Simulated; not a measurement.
Relaxing nickel (hcp)

The calculation used DFT, BLYP, plane waves (420 eV) with PAW, scalar-relativistic. (PAW data from PBE, frozen cores regenerated.)

k-point mesh 14×14×8, Fermi-Dirac smearing 0.05 eV, starting moments 0.80, -0.80 μB. Cell and atoms relax.

Starting structure:

```yaml
crystal:
  lattice:
    - [2.491755966, 0.0, 0.0]
    - [-1.245877983, 2.1579239666, 0.0]
    - [0.0, 0.0, 4.0690374925]
  atoms:
    - { symbol: Ni, position: [0.3333333333, 0.6666666667, 0.25], spin: 0.8 }
    - { symbol: Ni, position: [0.6666666667, 0.3333333333, 0.75], spin: -0.8 }
hamiltonian:
  xc: blyp
  pseudopotentials:
    kind: paw
    paw:
      Ni: "pseudopotentials/Ni.paw"
basis:
  ecutwfc: 420
  fft_grid_basis: typed
kpoints:
  mp_grid: { grid: [14, 14, 8], shift: [0, 0, 0] }
magnetization:
  spin_polarized: true
scf:
  occupations: { method: fermi_dirac, width: 0.05 }
relax:
  max_steps: 60
  f_tol: 0.01
  cell: {}
```

Q: What cell does the relaxation end in?

A: P6_3/mmc (spin ignored) with a = 2.526 Å, c = 4.156 Å (c/a = 1.645); 11.48 Å³ per atom against 10.94 at the start (5.0 %).

Q: How much energy does the relaxation gain?

A: 15.0 meV per atom.

Path of the relaxation (the plane waves are chosen anew near the end, which can shift the energy a little):

```json
{"step": "0", "E − E(final) (meV/atom)": "14.97", "V (Å³/atom)": "10.940", "P (GPa)": "9.08", "max force (eV/Å)": "0.000"}
{"step": "1", "E − E(final) (meV/atom)": "4.19", "V (Å³/atom)": "11.196", "P (GPa)": "4.48", "max force (eV/Å)": "0.000"}
{"step": "2", "E − E(final) (meV/atom)": "0.35", "V (Å³/atom)": "11.457", "P (GPa)": "0.35", "max force (eV/Å)": "0.000"}
{"step": "3", "E − E(final) (meV/atom)": "0.33", "V (Å³/atom)": "11.481", "P (GPa)": "0.01", "max force (eV/Å)": "0.000"}
{"step": "4", "E − E(final) (meV/atom)": "0.32", "V (Å³/atom)": "11.482", "P (GPa)": "-0.02", "max force (eV/Å)": "0.000"}
{"step": "5", "E − E(final) (meV/atom)": "0.00", "V (Å³/atom)": "11.482", "P (GPa)": "0.04", "max force (eV/Å)": "0.000"}
{"step": "6", "E − E(final) (meV/atom)": "0.00", "V (Å³/atom)": "11.485", "P (GPa)": "0.00", "max force (eV/Å)": "0.000"}
{"step": "7", "E − E(final) (meV/atom)": "0.00", "V (Å³/atom)": "11.485", "P (GPa)": "0.00", "max force (eV/Å)": "0.000"}
```

Q: Which magnetic state does it end in?

A: ferromagnetic, net 0.63 μB per atom; moments 0.67 ×2 μB.

Timing: the BLYP relaxation behind this (2 atoms in its input) took 79 s of wall time on 2 threads of Arm Neoverse V1. The host was shared with other jobs. The program was a development build.
